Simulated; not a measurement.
The calculation used DFT PBE, scalar-relativistic, plane waves, PAW. All cells share a 420 eV cutoff and Γ-centred k meshes spaced at most about 0.3 Å⁻¹ (about 0.25 or finer for metals, 2π included). No spin polarisation.

All energies are static (0 K, no zero-point motion).

Task: Order these relaxed structures of Zr₃Si₂F by energy, lowest first, with the energy over the lowest of them.
1. Space group P6/mmm (No. 191), hexagonal, a = 6.648 Å, c = 3.714 Å. Zr is surrounded by 4 Si at 2.67 Å, 4 Zr at 3.32 Å, 2 Zr at 3.71 Å and 4 F at 3.81 Å; Si has 6 Zr at 2.67 Å, 5 Si at 3.71–3.84 Å and 3 F at 3.84 Å; around F lie 2 F at 3.71 Å, 12 Zr at 3.81 Å and 6 Si at 3.84 Å (long against covalent radii, as for large ions).
2. Space group P-4m2 (No. 115), tetragonal, a = 2.859 Å, c = 13.395 Å. Zr on a site of symmetry 2mm has 2 Si at 2.74 Å, 4 F at 2.80 Å and 4 Zr at 2.86 Å; around Zr on a site of symmetry -4m2 lie 4 Si at 2.82 Å and 4 Zr at 2.86 Å; around Si lie 4 Zr at 2.74–2.82 Å and 4 Si at 2.86 Å; around F lie 8 Zr at 2.80 Å and 4 F at 2.86 Å.
3. Space group R-3m (No. 166), trigonal, a = 5.985 Å, c = 9.903 Å. Zr has 2 F at 2.39 Å, 2 Si at 2.77 Å and 4 Zr at 2.99 Å; Si has 1 Si at 2.28 Å and 3 Zr at 2.77 Å; F has 6 Zr at 2.39 Å.

Result: 3 (0 meV/atom), 2 (418 meV/atom), 1 (523 meV/atom). Cell 3 holds Si–Si pairs (shortest 2.28 Å) (bonds between like non-metal atoms; other contacts aren't counted). All come from invented guesses.

A magnetic state wasn't ruled out in cells without spin, among them R-3m, P-4m2, P6/mmm. Cells relaxed within their symmetry can be saddle points. Some candidate types were left out of the draw beforehand, so a known form may be missing.
